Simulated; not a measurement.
This Sr2SnO3 structure is the end of a relaxation. The cell was found from a structure generator's guess, not taken from experiment.

Computed with DFT PBE, scalar-relativistic, plane waves, PAW. Cutoff 420 eV, Γ-centred mesh, Gaussian smearing, no spin polarisation.

```cif
data_structure
_symmetry_space_group_name_H-M 'P 1'
_symmetry_Int_Tables_number 1
_cell_length_a 4.5758
_cell_length_b 4.5758
_cell_length_c 8.3892
_cell_angle_alpha 90.000
_cell_angle_beta 90.000
_cell_angle_gamma 90.000
_cell_volume 175.65
loop_
_atom_site_label
_atom_site_type_symbol
_atom_site_fract_x
_atom_site_fract_y
_atom_site_fract_z
_atom_site_occupancy
Sr1 Sr 0.50000 0.50000 0.74962 1
Sr2 Sr 0.50000 0.50000 0.25038 1
Sn1 Sn 0.00000 0.00000 0.00000 1
O1 O 0.00000 0.50000 0.00000 1
O2 O 0.50000 0.00000 0.00000 1
O3 O 0.50000 0.50000 0.00000 1
```

The zero of energy is the elements' standard structures at the same level (O₂ as a molecule); no fitted shifts are applied. The references include grey tin.

Task: Find its symmetry and describe it.

Result: P4/mmm (No. 123). Conventional cell: a = 4.576 Å, c = 8.389 Å. Sr is surrounded by 1 O at 2.10 Å; Sn is surrounded by 4 O at 2.29 Å; around O on a site of symmetry mmm lie 2 O at 2.29 Å and 2 Sn at 2.29 Å; O on a site of symmetry 4/mmm is surrounded by 2 Sr at 2.10 Å and 4 O at 2.29 Å.

Task: How far does it lie from the elements in energy?

Result: −0.72 eV/atom.

Task: Is it a metal?

Result: Yes, bands cross the Fermi level on the 8×8×6 mesh.

The last run used an 8×8×6 mesh (in the run's order of axes) for its 6-atom cell and Gaussian smearing of 0.10 eV. The end has Cmmm (No. 65) at a tolerance of 0.01 Å; the cell shown is made exact in the group found at 0.05 Å. A structure relaxed within its symmetry needn't be a true minimum. Another cell of Sr2SnO3 relaxed alike, in P6/mmm, lies 0.74 eV/atom lower, so this cell isn't the stable form at this level.

Wall-clock times with 6 atoms in the input, where recorded: PBE single point, 2.1 s; PBE cell relaxation (3 runs), 25 s to 1.7 min each. They ran on one thread of Intel Xeon 6975P-C (Granite Rapids). Launch command: `dft run input.yaml --threads 1 --pin off --max-ram 2560MiB --backend cpu --events-out ev --progress --plain --runs-dir out`. The times give a sense of scale, and aren't a controlled comparison. The hosts were shared, so the times are rough. The program was a development build.
